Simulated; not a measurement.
Here is an unrelaxed guess for ScAl.

```cif
data_structure
_symmetry_space_group_name_H-M 'F-43m'
_symmetry_Int_Tables_number 216
_cell_length_a 5.3910
_cell_length_b 5.3910
_cell_length_c 5.3910
_cell_angle_alpha 90.000
_cell_angle_beta 90.000
_cell_angle_gamma 90.000
_cell_volume 156.68
loop_
_atom_site_label
_atom_site_type_symbol
_atom_site_symmetry_multiplicity
_atom_site_Wyckoff_symbol
_atom_site_fract_x
_atom_site_fract_y
_atom_site_fract_z
_atom_site_occupancy
Sc1 Sc 4 a 0.00000 0.00000 0.00000 1
Al1 Al 4 c 0.25000 0.25000 0.25000 1
```

The calculation used DFT PBE, scalar-relativistic, plane waves, PAW. Cutoff 420 eV; k points 6×6×6 on the computed 2-atom cell (Γ-centred); Gaussian smearing, width 0.10 eV; no spin polarisation.

Formation energies are uncorrected and refer to the elements' standard structures at the same level.

Question: Estimate its pressure, forces and energy as it stands.

Answer: The pressure is 33.6 GPa (it wants to expand), the largest force is 0.00 eV/Å (symmetry fixes the atoms), and the energy is +2.08 eV/atom against the elements. The shortest distance is 2.33 Å.

Question: How much does it gain on relaxing, and where does it end?

Answer: Relaxing gains about 1.0 eV/atom (the start's value is from the coarse mesh, so the gain is rough) in 11 ionic steps and ends at +1.07 eV/atom on the finer mesh. The symmetry stays F-43m (No. 216). The end has the zinc blende type. The volume per atom grows by 72.2 %, from 19.6 to 33.7 Å³. The shortest distance goes from 2.33 Å (Sc–Al) to 2.80 Å (Sc–Al). Conventional cell: a = 6.462 Å. Sc has 4 Al at 2.80 Å; around Al lie 4 Sc at 2.80 Å.

The last run used collinear spin, a 16×16×16 mesh for its 2-atom cell and Gaussian smearing of 0.10 eV. Another magnetic order may lie lower. The relaxation can't lower the symmetry of the start. A structure relaxed within its symmetry needn't be a true minimum. Another cell of ScAl relaxed alike but without spin, in P6_3/mmc, lies 1.30 eV/atom lower, so this cell isn't the stable form at this level.

Wall times, where recorded: PBE single point (2 runs, 2 atoms), 1.1 to 6 s each; PBE cell relaxation (3 runs, 2 to 4 atoms), 16 s to 2.3 min each. They ran on one thread of Intel Xeon Platinum 8259CL (Skylake/Cascade Lake). Launch command: `dft run input.yaml --threads 1 --pin off --max-ram 2560MiB --backend cpu --events-out ev --progress --plain --runs-dir out`. Each time covers all that its run computed. The hosts were shared, so the times are rough. The program was a development build.
